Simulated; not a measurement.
Input, command and steps of a relaxation.

```yaml
crystal:
  lattice:
    - [-4.4260210893, -4.4422006025, 0.013092084]
    - [0.0286381118, 4.4004704066, 4.3674494483]
    - [-4.393864521, 4.4231361182, -4.4187532718]
  atoms:
    - { symbol: "N", position: [0.1780528017, 0.3485835387, 0.834251742] }
    - { symbol: "N", position: [0.6595930631, 0.3382312816, 0.8366809321] }
    - { symbol: "N", position: [0.4979025151, 0.5056747545, 0.5039415709] }
    - { symbol: "N", position: [0.0012783689, 0.4953791566, 0.4935567538] }
    - { symbol: "N", position: [0.3287344341, 0.6550209721, 0.1629015235] }
    - { symbol: "N", position: [0.8167435907, 0.6567151433, 0.1649758691] }
    - { symbol: "N", position: [0.1625472821, 0.8278614174, 0.8288739449] }
    - { symbol: "N", position: [0.6719625037, 0.8198165575, 0.8272347588] }
    - { symbol: "N", position: [0.4965461331, 0.9942185453, 0.5029655193] }
    - { symbol: "N", position: [0.0026951454, 0.0034684419, 0.4964792791] }
    - { symbol: "N", position: [0.3474387841, 0.1869903793, 0.1660976923] }
    - { symbol: "N", position: [0.8162474231, 0.1632314794, 0.1657501312] }
    - { symbol: V, position: [0.4964267762, 0.9603699325, 0.9842222073] }
    - { symbol: V, position: [0.6569183674, 0.3439223759, 0.3317294358] }
    - { symbol: V, position: [0.2097034585, 0.3502511437, 0.345899046] }
    - { symbol: V, position: [0.495657996, 0.5243539533, 0.9974401329] }
    - { symbol: V, position: [0.8141846025, 0.639971089, 0.6358869215] }
    - { symbol: V, position: [0.3497483238, 0.6869791034, 0.7082958588] }
    - { symbol: Zr, position: [0.0051469148, 0.0020926524, 0.9999342425] }
    - { symbol: Zr, position: [0.835569858, 0.1730983, 0.6584122705] }
    - { symbol: Zr, position: [0.3404052988, 0.1701851033, 0.6687732451] }
    - { symbol: Zr, position: [0.9864009997, 0.4933334312, 0.001039967] }
    - { symbol: Zr, position: [0.663134131, 0.8329880754, 0.3284292404] }
    - { symbol: Zr, position: [0.1672586152, 0.8270691608, 0.3368307675] }
  symmetry: { detect: false }
basis:
  ecutwfc: 420
kpoints:
  mp_grid: { grid: [4, 4, 3] }
hamiltonian:
  xc: pbe
scf:
  occupations: { method: gaussian, width: 0.1 }
  lower_state_search: "off"
output:
  forces: true
  stress: true
  eigenvalues: true
relax:
  adjacent_minimum: "off"
  f_tol: 0.04
  max_steps: 25
  cell: { stress_tol: 0.3 }
```

```bash
dft run input.yaml --threads 4 --pin off --max-ram 9216MiB --backend cpu --events-out ev --progress --plain --runs-dir out
```

Computed with DFT PBE, scalar-relativistic, plane waves, PAW.

Of 6 frames 5 are shown, positions in Å and forces in eV/Å; the SCF threshold varies from step to step. Steps run on the plane waves of an earlier cell, with a Pulay correction in the pressure. The basis is chosen afresh for the last frame, the zero of the energies, and at times for earlier ones too; energy and pressure can step there, also at an unchanged geometry. Where two frames share a geometry here, they differ by under 2 meV/atom and 0.3 GPa. The mark taken_back stands on steps that the optimiser undid.

```xyz
24
Lattice="-4.4260 -4.4422 0.0131 0.0286 4.4005 4.3674 -4.3939 4.4231 -4.4188" Properties=species:S:1:pos:R:3:forces:R:3 pbc="T T T" step=1 free_energy_over_end_meV_per_atom=0.37 pressure_GPa=-0.12
N    -4.4437    4.4330   -2.1616    0.0316    0.0285    0.0352
N    -6.5859    2.2591   -2.2112   -0.0330   -0.0237   -0.0466
N    -4.4035    2.2424   -0.0118   -0.0148    0.0133    0.0057
N    -2.1601    4.3573   -0.0173   -0.0255   -0.0239   -0.0071
N    -2.1520    2.1426    2.1453   -0.0031    0.0634    0.0052
N    -4.3210   -0.0086    2.1499   -0.0203   -0.0522    0.0343
N    -4.3377    6.5871   -0.0448    0.0269   -0.0281   -0.0262
N    -6.5854    4.2816   -0.0660    0.0202    0.0137    0.0032
N    -4.3792    4.3940    2.1262   -0.0235   -0.0227   -0.0206
N    -2.1933    2.1993   -2.1786   -0.0107    0.0304   -0.0065
N    -2.2622    0.0141    0.0873    0.0514    0.0007   -0.0266
N    -4.3363   -2.1745   -0.0088   -0.0157   -0.0365   -0.0010
V    -6.4942    6.3742   -0.1482    0.0025    0.0532    0.0613
V    -4.3553    0.0625    0.0448   -0.0225    0.0914   -0.0777
V    -2.4380    2.1397    0.0040    0.0250   -0.0611    0.0608
V    -6.5614    4.5174   -2.1109    0.0051   -0.0680    0.0337
V    -6.3793    2.0120   -0.0041   -0.0598   -0.0074   -0.0824
V    -4.6405    4.6023   -0.1249    0.0057   -0.0491    0.0111
Zr   -4.4163    4.4092   -4.4093   -0.0334    0.0223   -0.0162
Zr   -6.5863   -0.0378   -2.1424    0.0085    0.0156    0.0150
Zr   -4.4403    2.1948   -2.2074    0.0118   -0.0050    0.1084
Zr   -4.3563   -2.2063    2.1629    0.0253    0.0493   -0.0128
Zr   -4.3543    2.1725    2.1955    0.0343    0.0071   -0.0700
Zr   -2.1966    4.3863    2.1260    0.0141   -0.0112    0.0196
24
Lattice="-4.4215 -4.4367 0.0073 0.0202 4.4090 4.3778 -4.3906 4.4132 -4.4020" Properties=species:S:1:pos:R:3:forces:R:3 pbc="T T T" step=2 free_energy_over_end_meV_per_atom=0.19 pressure_GPa=0.08
N    -4.4410    4.4310   -2.1416    0.0037    0.0091    0.0021
N    -6.5839    2.2567   -2.2032   -0.0053    0.0074   -0.0155
N    -4.4056    2.2462   -0.0014   -0.0141    0.0183    0.0083
N    -2.1656    4.3539   -0.0028   -0.0090   -0.0098    0.0009
N    -2.1542    2.1507    2.1549   -0.0096    0.0208   -0.0038
N    -4.3230   -0.0014    2.1540   -0.0114   -0.0154    0.0333
N    -4.3389    6.5851   -0.0234    0.0247   -0.0221   -0.0221
N    -6.5866    4.2844   -0.0443    0.0105    0.0106   -0.0159
N    -4.3844    4.3992    2.1411    0.0008   -0.0096   -0.0088
N    -2.1915    2.1963   -2.1719   -0.0025    0.0029    0.0071
N    -2.2607    0.0136    0.0906    0.0260    0.0198   -0.0205
N    -4.3341   -2.1705   -0.0123   -0.0243   -0.0355    0.0207
V    -6.4956    6.3774   -0.1219   -0.0036    0.0460    0.0450
V    -4.3557    0.0697    0.0461   -0.0060    0.0494   -0.0558
V    -2.4390    2.1367    0.0147    0.0602   -0.0416    0.0566
V    -6.5596    4.5131   -2.0888    0.0088   -0.0580    0.0073
V    -6.3826    2.0146    0.0025   -0.0770    0.0137   -0.0693
V    -4.6417    4.6006   -0.1057    0.0123   -0.0240    0.0068
Zr   -4.4143    4.3996   -4.3923   -0.0020    0.0133    0.0104
Zr   -6.5813   -0.0368   -2.1326   -0.0051   -0.0161    0.0002
Zr   -4.4377    2.1918   -2.1921    0.0305   -0.0067    0.0606
Zr   -4.3548   -2.1940    2.1603    0.0046    0.0214   -0.0134
Zr   -4.3552    2.1794    2.2011   -0.0130    0.0019   -0.0261
Zr   -2.2015    4.3916    2.1409    0.0007    0.0042   -0.0082
24
Lattice="-4.4234 -4.4371 0.0092 0.0227 4.4051 4.3749 -4.3915 4.4146 -4.4070" Properties=species:S:1:pos:R:3:forces:R:3 pbc="T T T" step=3 free_energy_over_end_meV_per_atom=0.06 pressure_GPa=-0.01
N    -4.4398    4.4309   -2.1449   -0.0053   -0.0005   -0.0167
N    -6.5852    2.2561   -2.2091    0.0073    0.0219   -0.0171
N    -4.4074    2.2460   -0.0038   -0.0023    0.0199    0.0050
N    -2.1669    4.3516   -0.0078    0.0051   -0.0021    0.0141
N    -2.1533    2.1496    2.1543   -0.0136   -0.0146    0.0134
N    -4.3241   -0.0048    2.1543   -0.0060    0.0064    0.0063
N    -4.3352    6.5816   -0.0293    0.0226   -0.0180   -0.0082
N    -6.5858    4.2826   -0.0496    0.0058    0.0178   -0.0035
N    -4.3835    4.3950    2.1353    0.0080   -0.0005    0.0022
N    -2.1922    2.1973   -2.1743    0.0033   -0.0082    0.0063
N    -2.2581    0.0141    0.0880   -0.0092    0.0039   -0.0072
N    -4.3376   -2.1728   -0.0118   -0.0241   -0.0189    0.0108
V    -6.4942    6.3779   -0.1244   -0.0030    0.0224    0.0074
V    -4.3576    0.0729    0.0396   -0.0004    0.0132   -0.0167
V    -2.4352    2.1322    0.0168    0.0342   -0.0161    0.0347
V    -6.5587    4.5090   -2.0927    0.0099   -0.0202   -0.0069
V    -6.3895    2.0136   -0.0068   -0.0494    0.0058   -0.0328
V    -4.6403    4.5971   -0.1103    0.0035   -0.0083   -0.0022
Zr   -4.4144    4.4010   -4.3962    0.0054    0.0067    0.0121
Zr   -6.5831   -0.0375   -2.1352   -0.0055   -0.0087   -0.0014
Zr   -4.4373    2.1914   -2.1920    0.0171    0.0088    0.0303
Zr   -4.3552   -2.1955    2.1605   -0.0126    0.0067   -0.0138
Zr   -4.3553    2.1759    2.1972    0.0000   -0.0192   -0.0047
Zr   -2.2002    4.3894    2.1362    0.0093    0.0017   -0.0113
24
Lattice="-4.4166 -4.4291 0.0086 0.0172 4.4033 4.3818 -4.3896 4.4107 -4.4064" Properties=species:S:1:pos:R:3:forces:R:3 pbc="T T T" step=4 free_energy_over_end_meV_per_atom=0.23 pressure_GPa=-0.10 taken_back
N    -4.4430    4.4270   -2.1546    0.0364    0.0150    0.0748
N    -6.5806    2.2658   -2.2109    0.0137   -0.0386   -0.0488
N    -4.4050    2.2544    0.0021    0.0224    0.0107   -0.0009
N    -2.1715    4.3567   -0.0039   -0.0093   -0.0078    0.0232
N    -2.1590    2.1434    2.1694   -0.0111    0.0649   -0.0264
N    -4.3144    0.0005    2.1592   -0.1196   -0.0120    0.0055
N    -4.3172    6.5648   -0.0221   -0.0878    0.0604   -0.0193
N    -6.5833    4.2888   -0.0502    0.0219   -0.0197    0.0563
N    -4.3852    4.3971    2.1500    0.0179   -0.0217   -0.0080
N    -2.1928    2.1964   -2.1733    0.0139    0.0079    0.0403
N    -2.2647    0.0124    0.0967    0.0654   -0.0664   -0.1068
N    -4.3602   -2.1653   -0.0111    0.0625   -0.0591    0.0082
V    -6.4857    6.3762   -0.1215    0.0029    0.0634    0.0486
V    -4.3505    0.0767    0.0483   -0.0239    0.0784   -0.0470
V    -2.4208    2.1265    0.0360    0.0150   -0.0221   -0.0130
V    -6.5561    4.4967   -2.1008    0.0076    0.0023    0.0520
V    -6.3969    2.0325   -0.0110   -0.0448   -0.0534   -0.0208
V    -4.6295    4.5818   -0.1112   -0.0405    0.0451   -0.0091
Zr   -4.4140    4.3931   -4.3966    0.0104    0.0091   -0.0152
Zr   -6.5810   -0.0291   -2.1328    0.0557    0.0100   -0.0043
Zr   -4.4281    2.1932   -2.1843   -0.0402   -0.0531   -0.0065
Zr   -4.3549   -2.1889    2.1600    0.0190   -0.0150    0.0268
Zr   -4.3627    2.1798    2.2020    0.0519    0.0230   -0.0112
Zr   -2.2004    4.3899    2.1385   -0.0395   -0.0214    0.0016
24
Lattice="-4.4193 -4.4352 0.0082 0.0231 4.4038 4.3743 -4.3918 4.4159 -4.4093" Properties=species:S:1:pos:R:3:forces:R:3 pbc="T T T" step=6 free_energy_over_end_meV_per_atom=0.00 pressure_GPa=0.05
N    -4.4393    4.4322   -2.1498    0.0036   -0.0056   -0.0016
N    -6.5821    2.2613   -2.2174    0.0085    0.0079   -0.0116
N    -4.4057    2.2510   -0.0043   -0.0017    0.0050   -0.0011
N    -2.1684    4.3524   -0.0086    0.0076   -0.0017    0.0012
N    -2.1534    2.1476    2.1581   -0.0051   -0.0053    0.0031
N    -4.3210   -0.0040    2.1530   -0.0082    0.0051   -0.0043
N    -4.3279    6.5781   -0.0320    0.0068    0.0045    0.0055
N    -6.5820    4.2878   -0.0532   -0.0015    0.0051    0.0078
N    -4.3805    4.3950    2.1347   -0.0007    0.0039    0.0023
N    -2.1919    2.1974   -2.1737    0.0023   -0.0010    0.0071
N    -2.2579    0.0124    0.0862   -0.0105   -0.0170   -0.0022
N    -4.3437   -2.1736   -0.0129   -0.0088   -0.0033   -0.0003
V    -6.4898    6.3832   -0.1259    0.0002    0.0075    0.0056
V    -4.3554    0.0780    0.0354   -0.0014    0.0155   -0.0019
V    -2.4261    2.1277    0.0242    0.0147    0.0029   -0.0003
V    -6.5552    4.5058   -2.0981    0.0009   -0.0047   -0.0042
V    -6.3964    2.0193   -0.0167   -0.0184   -0.0035   -0.0046
V    -4.6360    4.5948   -0.1146    0.0047    0.0007   -0.0035
Zr   -4.4145    4.4014   -4.3980    0.0159   -0.0071    0.0046
Zr   -6.5800   -0.0345   -2.1369   -0.0002    0.0059   -0.0040
Zr   -4.4328    2.1933   -2.1896   -0.0054   -0.0060    0.0053
Zr   -4.3526   -2.1936    2.1574    0.0037   -0.0088    0.0039
Zr   -4.3541    2.1754    2.1944   -0.0027   -0.0052   -0.0055
Zr   -2.1984    4.3891    2.1333   -0.0042    0.0052   -0.0013
```

Time: 5.8 min on 4 threads of Arm Neoverse N1, with other jobs on the host, peak memory 1.4 GiB.

The k mesh is coarse.